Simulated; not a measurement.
## What strain does to SnS2 (CdI2 type)

SnS2 built on the CdI2 prototype, relaxed with r2SCAN+rVV10 in a plane-wave code. Space group P-3m1 (No. 164), trigonal; a = 3.661 Å, c = 5.962 Å in the conventional setting, 23.06 Å³ an atom. Sn has 6 S at 2.57 Å; S has 3 Sn at 2.57 Å.

The axes x, y and z are those of this cell:
```
Sn S
1.0
     3.66075    0.00000    0.00000
    -1.83038    3.17031    0.00000
     0.00000    0.00000    5.96178
Sn S
1 2
Direct
  0.00000 0.00000 0.00000
  0.33333 0.66667 0.24559
  0.66667 0.33333 0.75441
```

Unstrained: PBE gives an indirect gap of 1.432 eV, from Γ–K (0.23 of the way from Γ) to k = (0, 0.464, 0.323); the least direct gap is 1.917 eV at k = (0, -1/2, 1/4). r2SCAN gives an indirect gap of 1.750 eV, from Γ–K (0.23 of the way from Γ) to k = (0, 0.464, 0.323); the least direct gap is 2.249 eV at k = (0, -1/2, 1/4). The HSE06 gap is indirect, 2.315 eV (Γ–K (0.23 of the way from Γ) to k = (0, 0.464, 0.323)), below the direct gap of 2.766 eV at k = (0, -1/2, 1/4). Meshes: PBE 12×12×4, r2SCAN 12×12×4, HSE06 6×6×4. Strains are changes of length per length. After each strain the atoms were relaxed again with r2SCAN+rVV10 within the symmetry that the strain leaves, so tilts or polar shifts that break it weren't tested; points keep the names that they have in the unstrained zone. Spin-unpolarised throughout; all numbers are computed.

Changes of the least gap in eV (an overlap counts as a negative gap):
```
                                                       strain  volume change (%)  space group     PBE  r2SCAN   HSE06
                            isotropic -5.36 % on every length              -15.2        P-3m1  -0.173  -0.136  -0.227
                                     uniaxial -4.99 % along x               -5.0         C2/m  -0.288  -0.287  -0.364
epitaxial +0.35 % in the xy plane, free normal strain -0.17 %               +0.5        P-3m1  -0.030  -0.035  -0.026
```

Isotropic -5.36 % on every length. HSE06: the gap goes from 2.315 to 2.088 eV (-0.227 eV); the edges go from Γ–K (0.23) → (0, 0.464, 0.323) to (0, 0.130, -0.169) → (0, 0.445, 0.344). Stress change with PBE, compression positive: xx +13.68, yy +13.68, zz +6.41 GPa.

Uniaxial -4.99 % along x, other directions held. HSE06: the gap goes from 2.315 to 1.951 eV (-0.364 eV); the edges go from Γ–K (0.23) → (0, 0.464, 0.323) to (0, 0.159, -0.143) → (-0.466, 0.003, 1/3). Stress change with PBE, compression positive: xx +7.80, yy +1.93, zz +0.96, yz -0.25 GPa.

Epitaxial +0.35 % in the xy plane, free normal strain -0.17 %. HSE06: the gap goes from 2.315 to 2.289 eV (-0.026 eV); the edges go from Γ–K (0.23) → (0, 0.464, 0.323) to Γ–K (0.16) → (0, -0.461, -0.320). Stress change with PBE, compression positive: xx -0.56, yy -0.56, zz -0.10 GPa.

Spin-orbit coupling is left out, which matters wherever the heavy atoms make up the band edges.

Where an edge lies off the special points, it is a point of the mesh or the k point where a search put PBE's edge or least direct gap, reused for the other functionals, whose own edges may lie a little apart.

Coordinates of k points refer to the reciprocal vectors of the primitive cell of the runs.

The meshes of the hybrids are coarse, so their gaps aren't converged to the digits shown.

Wall time of the runs with 3 atoms in the input: PBE single point (4 runs), 1.1 to 3.2 s each; r2SCAN single point (4 runs), 2.9 to 7.5 s each; HSE06 single point (4 runs), 30 s to 1.7 min each. They ran on 2 to 4 threads of Arm Neoverse V1 or Arm Neoverse V2. Launch command of the longest: `dft run input.yaml --threads 2 --pin off --max-ram 2211MiB --backend cpu --events-out ev --progress --plain --runs-dir out`. This isn't a like-for-like benchmark. The hosts were shared, and the program was a development build.
